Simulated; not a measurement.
Zn started on a S site in zincblende ZnS, 64 atoms, charge +2

All numbers come from an electronic-structure code (PAW, plane waves, no spin–orbit coupling) at the single k point (¼, ¼, ¼) without its symmetry partners. The atoms were relaxed with PBEsol in a fixed cell; other functionals are single points on those atoms unless said otherwise. The valence top and gap of the host come from its small cell on a dense mesh, with the band extrema sought between the mesh points, lined up by the mean potential, PBEsol gap 2.09 eV, HSE06 gap 3.46 eV. The charge correction uses an assumed dielectric constant of 8.3.

Cell: a = 10.713 Å, b = 10.713 Å, c = 10.713 Å, α = 90.00°, β = 90.00°, γ = 90.00°.

Nearest atoms after relaxation, from the placed atom (for vacancies from the middle of the vacant sites): Zn at 2.72 Å, Zn at 2.72 Å, Zn at 2.72 Å, Zn at 2.83 Å.

Chemical potentials μ are those of reference phases of the elements at zero temperature by the same functional (the usual solids, diamond for C, grey Sn, and the molecules H2, N2, O2, F2, Cl2, Br2 and S8).

```
functional  E(defect) − E(host) − Σ nμ + q·E_VBM (eV)  monopole (eV)  alignment (eV)  formation energy at E_F = VBM (eV)  moment (μB)              wall time, shared host
    PBEsol                                       1.71           0.92           -0.18                                2.45  0 (no spin)  8.9 s on NVIDIA GB300 (relaxation)
     HSE06                                       0.71           0.92           -0.14                                1.49  0 (no spin)                35 s on NVIDIA GB300
```

Q: How does the monopole term follow by hand for this cubic cell?

A: q²·α·e²/(4πε₀)/(2εL) with the Madelung constant α = 2.837 and e²/4πε₀ = 14.40 eV·Å: 4 × 2.837 × 14.40 / (2 × 8.3 × 10.713) = 0.92 eV.

HSE06 one-electron levels near the gap (the ten most localised at most), from the host's valence top, not corrected for the charge's images:

| level (eV) | spin | filling | atoms sharing it | element of the atom with most weight |
| --- | --- | --- | --- | --- |
| -0.13 | both | 2.00 | 44.0 | spread |
| -0.13 | both | 2.00 | 44.0 | spread |
| 3.09 | both | 0.00 | 6.5 | Zn |
| 3.19 | both | 0.00 | 6.2 | Zn |
| 3.19 | both | 0.00 | 6.2 | Zn |

All elements are taken at their own reference at once; growth conditions shift these energies, within the limits that competing phases set.

One k point and a cell of this size can leave errors of several tenths of an eV in such numbers.
